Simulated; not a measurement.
Below is a relaxed structure of Ga3O4. The cell was found from a structure generator's guess, not taken from experiment.

These are results of an electronic-structure code, DFT PBE, scalar-relativistic, plane waves, PAW, not measurements. Cutoff 420 eV, Γ-centred mesh, Gaussian smearing, no spin polarisation.

```xyz
7
Lattice="4.5694 0.0000 0.0000 0.0000 4.5694 0.0000 0.0000 0.0000 4.5694" Properties=species:S:1:pos:R:3 pbc="T T T"
Ga    0.0000    0.0000    2.2847
Ga    2.2847    0.0000    0.0000
Ga    0.0000    2.2847    0.0000
O     3.5054    3.5054    3.5054
O     1.0640    1.0640    3.5054
O     1.0640    3.5054    1.0640
O     3.5054    1.0640    1.0640
```

Energies over the elements count from the elements' standard structures at the same level (O₂ as a molecule), with no fitted energy shifts.

Question: What space group does it have?

Answer: P-43m (No. 215). Conventional cell: a = 4.569 Å. Ga has 4 O at 1.94 Å; O has 3 Ga at 1.94 Å.

Question: What is its formation energy per atom?

Answer: −1.55 eV/atom.

Question: Is it a metal?

Answer: Yes, bands cross the Fermi level on the 8×8×8 mesh.

Question: From what recipe could a structure generator have reached it?

Answer: One such recipe: species swapped into a database cell of Ge3As4 (P-43m, No. 215). Other recipes can lead to the same cell.

The last run used an 8×8×8 mesh for its 7-atom cell and Gaussian smearing of 0.10 eV. An odd number of electrons in the primitive cell allows no gap without spin; a larger cell or a magnetic state could open one. A later test with randomly moved atoms came back to the same energy, though modes that don't fit the test's cell weren't probed. Another cell of the same search, in R-3m, lies 35 meV/atom lower, so this cell isn't the stable form at this level.

Wall-clock times with 7 atoms in the input, where recorded: PBE single point (2 runs), 5.8 s each; PBE cell relaxation (3 runs), 10 s to 4 min each. They ran on one thread of Intel Xeon 6975P-C (Granite Rapids). Launch command: `dft run input.yaml --threads 1 --pin off --max-ram 2560MiB --backend cpu --events-out ev --progress --plain --runs-dir out`. This isn't a like-for-like benchmark. The hosts were shared with other jobs. The program was a development build.
